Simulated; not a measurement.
Input

```yaml
crystal:
  lattice:
    - [-1.5363829085, 1.5363829085, 1.5363829085]
    - [1.5363829085, -1.5363829085, 1.5363829085]
    - [1.5363829085, 1.5363829085, -1.5363829085]
  atoms:
    - { symbol: Rh, position: [0.0, 0.0, 0.0], spin: 0.413 }
hamiltonian:
  xc: pbe
  pseudopotentials:
    kind: paw
    paw:
      Rh: "pseudopotentials/Rh.paw"
basis:
  ecutwfc: 420
  fft_grid_basis: typed
kpoints:
  mp_grid: { grid: [24, 24, 24], shift: [0, 0, 0] }
magnetization:
  spin_polarized: true
scf:
  occupations: { method: fermi_dirac, width: 0.05 }
```

Output

```
Engine: dft, aarch64-unknown-linux-gnu
Pseudopotentials: kind: paw
Pseudopotential: Rh, paw, valence charge 17, recommended cutoff 420 eV (normal) 
Functional definition: PBE
  parameter kappa = 0.804
  parameter beta = 0.06672455060314922
  exchange = pbe_x(kappa = kappa, mu = beta*pi^2/3)
  correlation = pbe_c(beta = beta)
Crystal: 1 atoms, lattice volume = 14.506 Å³
Basis set: ecut = 420 eV, 321 PW (Γ)
Bands: 13, of which v1, the nominal top of the filled ones, is band 9 counted from 1 (8 counted from 0)
Symmetry: 48 space group operations
Space group: Im-3m (ITA 229), of the structure as read, at distance tolerance 2.4e-5 Å
Magnetic group: BNS 229.140 (UNI 1642), of the structure as read, at distance tolerance 2.4e-5 Å
k-points: 413 of 13824
Non-local potential: Rh, projectors of the file, l = 0: 3, l = 1: 2, l = 2: 2, l = 3: 1
PAW form: soft (Blöchl's): semilocal exchange-correlation on the pseudo side does not see the compensation charge
PAW one-centre angular grid: Rh, 590 points (default); XC on 64 Gauss nodes
Initial density: superposition of atomic densities (chi_scale 0.1, normalization cell)
Starting moments: Σ|m| = 0.413 μB on 1 of 1 site
Initial wavefunctions: pseudopotential atomic-orbital guess
Functional: x = pbe(κ = 0.804, μ = 0.2195149727645171), c = pbe(β = 0.06672455060314922)
SCF iter   1: F=—  HF=-6403.133304 eV  |F-HF|=—  |Δ(HF+E_count)|=         —  Δρ=4.96e-2 (↑4.92e-2 ↓4.96e-2)  dr2=1.32e0  dr2_m=1.22e-2  M=0.378 μB ∫|m|=0.378 μB  β_m=0.30  ethr=3.10e-3  ⟨swp⟩=4.8  Hψ=57176  notcnv=0
Mixer restart at iter 1: flushing history
SCF iter   2: F=—  HF=-6402.585571 eV  |F-HF|=—  |Δ(HF+E_count)|=   5.48e-1  Δρ=1.97e-2 (↑1.97e-2 ↓1.71e-2)  dr2=1.08e-1  dr2_m=7.14e-3  M=0.388 μB ∫|m|=0.390 μB  β_m=0.35  ethr=3.10e-3  ⟨swp⟩=2.8  Hψ=25931  notcnv=0  defer=21
SCF iter   3: F=—  HF=-6402.549725 eV  |F-HF|=—  |Δ(HF+E_count)|=   3.58e-2  Δρ=1.17e-2 (↑1.17e-2 ↓7.31e-3)  dr2=1.01e-2  dr2_m=4.01e-3  M=0.406 μB ∫|m|=0.410 μB  β_m=0.66  ethr=6.38e-4  ⟨swp⟩=2.3  Hψ=17443  notcnv=0  defer=21
SCF iter   4: F=—  HF=-6402.548724 eV  |F-HF|=—  |Δ(HF+E_count)|=   1.00e-3  Δρ=2.92e-3 (↑2.50e-3 ↓2.92e-3)  dr2=4.80e-5  dr2_m=9.27e-4  M=0.447 μB ∫|m|=0.455 μB  β_m=0.83  ethr=5.93e-5  ⟨swp⟩=2.9  Hψ=20153  notcnv=0  defer=21
SCF iter   5: F=—  HF=-6402.548702 eV  |F-HF|=—  |Δ(HF+E_count)|=   2.14e-5  Δρ=3.94e-4 (↑3.94e-4 ↓2.98e-4)  dr2=1.03e-5  dr2_m=9.09e-6  M=0.470 μB ∫|m|=0.481 μB  β_m=0.91  ethr=2.83e-7  ⟨swp⟩=2.0  Hψ=18045  notcnv=0  defer=21
SCF iter   6: F=—  HF=-6402.548695 eV  |F-HF|=—  |Δ(HF+E_count)|=   7.05e-6  Δρ=4.94e-5 (↑4.94e-5 ↓4.12e-5)  dr2=4.07e-7  dr2_m=1.31e-7  M=0.473 μB ∫|m|=0.484 μB  β_m=0.96  ethr=6.07e-8  ⟨swp⟩=2.0  Hψ=17866  notcnv=0  defer=21
SCF iter   7: F=—  HF=-6402.548695 eV  |F-HF|=—  |Δ(HF+E_count)|=   1.82e-7  Δρ=5.60e-6 (↑5.60e-6 ↓4.97e-6)  dr2=1.69e-9  dr2_m=2.80e-9  M=0.472 μB ∫|m|=0.483 μB  β_m=0.98  ethr=2.39e-9  ⟨swp⟩=2.1  Hψ=16103  notcnv=0  defer=21
SCF iter   8: F=-6402.548695 eV  HF=-6402.548695 eV  |F-HF|=5.88e-10  |Δ(HF+E_count)|=   1.94e-9  Δρ=1.67e-6 (↑1.01e-6 ↓1.67e-6)  dr2=8.03e-10  dr2_m=5.15e-11  M=0.472 μB ∫|m|=0.483 μB  ethr=9.93e-12  ⟨swp⟩=1.0  Hψ=31943  notcnv=0
SCF 1 converged in 8 iterations: F = -6402.548695 eV  dr2 = 8.03e-10
SCF converged after 8 iterations
Magnetization: 0.4725 μB (8.7362 up, 8.2638 down)
Absolute magnetization: 0.4834 μB (∫|ρ↑−ρ↓|, with the PAW one-centre terms)
Spin contamination: 0.0023 ħ² per cell (⟨S²⟩ above its minimum at these occupations)
Per-site moments (μB) at R_I (Å): [(0.4660906586641657, 1.0977009686785086)]
Free energy (F): -6402.548695 eV
Harris-Foulkes:  -6402.548695 eV  (|F-HF|=5.88e-10)
Internal energy: -6402.531882 eV  (E = F + TS)
E sigma→0 (E₀):  -6402.540288 eV
Entropy (-TS):   -0.016813 eV (-16.813 meV/atom)
Fermi energy:    20.791734 eV
--- Per-component energies (eV) ---
  E_band       = -105.266744
  E_kinetic    = 572.790824
  E_local      = -1631.855176  (includes V_loc(G=0)·N_el)
  E_nonlocal   = 355.808211
  E_hartree    = 573.808203
  E_xc         = -221.350463
  E_vxc        = -277.811322  (∫ρ·V_xc dr)
  E_paw        = -3587.397343  (= ΣΔE_a)
  E_vpaw       = -271.815207  (= ΣTr[D̂ρ^β])
  E_aug_tail   = 0.000873  (compensation charges beyond the density's cutoff)
  E_ewald      = -2464.337011
  E_smearing   = -0.016813  (= −TS)
  E_closure    = 0.000000  (closes the sum)
  Σ components = -6402.548695   (vs F -6402.548695, Δ=0.00e0)
```

Time and hardware: a run of the calculation behind this took 8.6 s on 2 threads of AMD EPYC 7R43 (Zen 3), with a peak memory of 0.43 GiB. The command was `dft run input.yaml --threads 2 --pin off --max-ram 6144MiB --backend cpu --events-out ev --progress --plain --runs-dir out`. The host was shared, so the time is rough. The program was a development build.
